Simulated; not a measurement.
Method: DFT PBE, scalar-relativistic, plane waves, PAW. Settings: cutoff 420 eV, Γ-centred meshes spaced at most about 0.3 Å⁻¹, and about 0.25 Å⁻¹ or finer for metals (2π included), Gaussian smearing. No spin polarisation.

Each guess is relaxed in cell and atoms at zero pressure, on a coarse mesh first where it starts far from rest and then on a converged one. The steps can't lower the symmetry of the start, but it can rise. Energies are static (0 K, no zero-point motion).

Two unrelaxed guesses for Cd3Te2O:

A.

```yaml
crystal:
  lattice:
    - [6.86177, 0.00000, 0.00000]
    - [-3.43089, 5.94247, 0.00000]
    - [0.00000, 0.00000, 5.93705]
  atoms:
    - { symbol: Cd, position: [0.00000, 0.00000, 0.50000] }
    - { symbol: Cd, position: [0.33333, 0.66667, 0.50000] }
    - { symbol: Cd, position: [0.00000, 0.00000, 0.00000] }
    - { symbol: Te, position: [0.33333, 0.66667, 0.00000] }
    - { symbol: Te, position: [0.66667, 0.33333, 0.00000] }
    - { symbol: O, position: [0.66667, 0.33333, 0.50000] }
```

B.

```yaml
crystal:
  lattice:
    - [4.11846, 0.00000, 0.00000]
    - [-2.05923, 3.56669, 0.00000]
    - [0.00000, 0.00000, 10.11206]
  atoms:
    - { symbol: Cd, position: [0.00000, 0.00000, 0.50000] }
    - { symbol: Cd, position: [0.33333, 0.66667, 0.15613] }
    - { symbol: Cd, position: [0.66667, 0.33333, 0.84387] }
    - { symbol: Te, position: [0.33333, 0.66667, 0.67014] }
    - { symbol: Te, position: [0.66667, 0.33333, 0.32986] }
    - { symbol: O, position: [0.00000, 0.00000, 0.00000] }
```

Task: Where do they end, and which end is lower?

Result: B ends lower, by 0.55 eV/atom. A: P-6m2 at 40.3 Å³/atom → P-6m2 at 24.4 Å³/atom; B: P-3m1 at 24.8 Å³/atom → P-3m1 at 23.0 Å³/atom. The shortest distance is 2.79 Å (Cd–Te, Te–O and Cd–Cd) in the end of A and 2.58 Å (Cd–O) in the end of B. End of A. Conventional cell: a = 5.509 Å, c = 5.580 Å. Cd on its first site has 2 Cd at 2.79 Å, 3 Cd at 3.18 Å and 3 O at 3.18 Å; Te on its first site has 2 Cd at 2.79 Å, 3 Cd at 3.18 Å and 3 Te at 3.18 Å; around O lie 2 Te at 2.79 Å and 6 Cd at 3.18 Å; 3 more sites not described. End of B. Conventional cell: a = 4.006 Å, c = 9.943 Å. Cd on a site of symmetry -3m has 6 Te at 2.99 Å; around Te lie 6 Cd at 2.99–3.02 Å; O has 6 Cd at 2.58 Å; 1 more site not described.

Ends held by symmetry can be saddle points. Spin–orbit coupling, which can matter for Te, is left out.
